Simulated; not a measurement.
## Structure optimisation: lutetium, A15

Level of theory: DFT, PBEsol, plane waves (420 eV) with PAW, scalar-relativistic. (PAW data from PBE, frozen cores regenerated.)

k-point mesh 4×4×4, Fermi-Dirac smearing 0.1 eV, no spin polarisation. Cell and atoms relax.

Starting structure:

```yaml
crystal:
  lattice:
    - [6.17949, 0.00000, 0.00000]
    - [0.00000, 6.17949, 0.00000]
    - [0.00000, 0.00000, 6.17949]
  atoms:
    - { symbol: Lu, position: [0.00000, 0.00000, 0.00000] }
    - { symbol: Lu, position: [0.50000, 0.50000, 0.50000] }
    - { symbol: Lu, position: [0.25000, 0.00000, 0.50000] }
    - { symbol: Lu, position: [0.75000, 0.00000, 0.50000] }
    - { symbol: Lu, position: [0.50000, 0.25000, 0.00000] }
    - { symbol: Lu, position: [0.50000, 0.75000, 0.00000] }
    - { symbol: Lu, position: [0.00000, 0.50000, 0.25000] }
    - { symbol: Lu, position: [0.00000, 0.50000, 0.75000] }
```

Task: The pressure at the start is -0.9 GPa. By how much does the volume change?

Result: From 29.50 to 28.87 Å³ per atom, -2.1 %. The final cell has a = 6.135 Å.

Task: How much energy does the relaxation gain?

Result: 1.7 meV per atom.

The PBEsol relaxation behind this (8 atoms in its input) needed 22 s on 4 threads of Arm Neoverse V1, with a peak memory of 0.91 GiB. The command was `dft run input.yaml --threads 4 --pin off --max-ram 8192MiB --backend cpu --events-out ev --progress --plain --runs-dir out`. The host was shared, so the time is rough. The program was a development build.
